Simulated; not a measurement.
# CuCl: the cost of one run

Program: an electronic-structure code. Level of theory: reference: DFT, PBEsol, plane waves, PAW. These are calculated values, not measurements.

### Step 1. The starting structure

It takes space group P6_3mc (No. 186, hexagonal). Conventional cell: a = 3.763 Å, b = 3.763 Å, c = 6.269 Å, α = 90.00°, β = 90.00°, γ = 120.00°. Cu (site symmetry 3m) is surrounded by 4 Cl at 2.30 to 2.33 Å. Around Cl (site symmetry 3m) lie 4 Cu at 2.30 to 2.33 Å.

As a file:

```
CELL_PARAMETERS angstrom
3.76305 0.00000 0.00000
-1.88152 3.25890 0.00000
0.00000 0.00000 6.26916
ATOMIC_POSITIONS crystal
Cu 0.33333 0.66667 0.00412
Cu 0.66667 0.33333 0.50412
Cl 0.33333 0.66667 0.37088
Cl 0.66667 0.33333 0.87088
```

### Step 2. Reference

The input, input.yaml:

```yaml
crystal:
  lattice:
    - [3.7630480478, 0.0, 0.0]
    - [-1.8815240239, 3.2588952051, 0.0]
    - [0.0, 0.0, 6.2691622747]
  atoms:
    - { symbol: Cu, position: [0.3333333333, 0.6666666667, 0.0041237138] }
    - { symbol: Cu, position: [0.6666666667, 0.3333333333, 0.5041237138] }
    - { symbol: Cl, position: [0.3333333333, 0.6666666667, 0.3708762862] }
    - { symbol: Cl, position: [0.6666666667, 0.3333333333, 0.8708762862] }
kpoints:
  mp_grid: { grid: [6, 6, 4] }
hamiltonian:
  xc: pbesol
scf:
  occupations: { method: fixed }
  n_extra_bands: 5
output:
  forces: true
  stress: true
  eigenvalues: true
```

Started as:

```
$ dft run input.yaml --threads 4 --pin off --max-ram 3686MiB --backend cpu --events-out ev --progress --plain --runs-dir out
```

What time and memory should one allow on 4 threads of Intel Xeon Platinum 8259CL at 2.50GHz (Skylake/Cascade Lake), shared host?

About 3 s, with a peak of 0.4 GiB.
